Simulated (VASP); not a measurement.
IrSe2:

```xyz
3
Lattice="0.0000 3.1218 3.1218 3.1218 0.0000 3.1218 3.1218 3.1218 0.0000" Properties=species:S:1:pos:R:3 pbc="T T T"
Ir    0.0000    0.0000    0.0000
Se    1.5609    1.5609    1.5609
Se    4.6827    4.6827    4.6827
```

The cell comes from a database or a generator and needn't be the stable form of this composition.

Base run:

| Quantity | Value |
| --- | --- |
| Program | VASP 6.6.1 |
| Functional | r2SCAN |
| Potentials or basis | VASP PAW PBE potentials, release 64 (Ir, Se) |
| Cutoff | 520 eV |
| k mesh | 5 × 5 × 5 |
| Occupations | gaussian, width 0.05 eV |
| Spin | no spin polarisation |
| Hubbard terms | Ir d U = 4 eV |

Its results: band gap on the k mesh none (metal or under the smearing width); pressure -8.2 GPa.

**Question.** The run is repeated on the same cell with these changes: spin from no spin polarisation to collinear spin, random start; further incar settings from ALGO = Normal; EDIFF = 1e-06 to ALGO = Normal; EDIFF = 1e-07; NBANDS = 22. What comes out?

**Answer.** Band gap on the k mesh none (metal or under the smearing width); pressure -7.4 GPa; net moment -0.49 μB per cell; site moments Ir -0.55; Se +0.02 μB.

Caveats: the PAW data sets were made with another functional, which shifts forces and pressure a little; U without spin polarisation on a metal has little footing (some runs).

Not every run made on this cell is shown here.

Run times: of two timed runs behind this (r2SCAN+U single point; inputs of 3 atoms), the shorter needed 2.3 min of wall time and the longer 6.6 min, on one MPI rank of AMD EPYC 7571. Launch command: `mpirun -np 1 vasp_std > vasp.out`. The hosts were shared with other jobs.
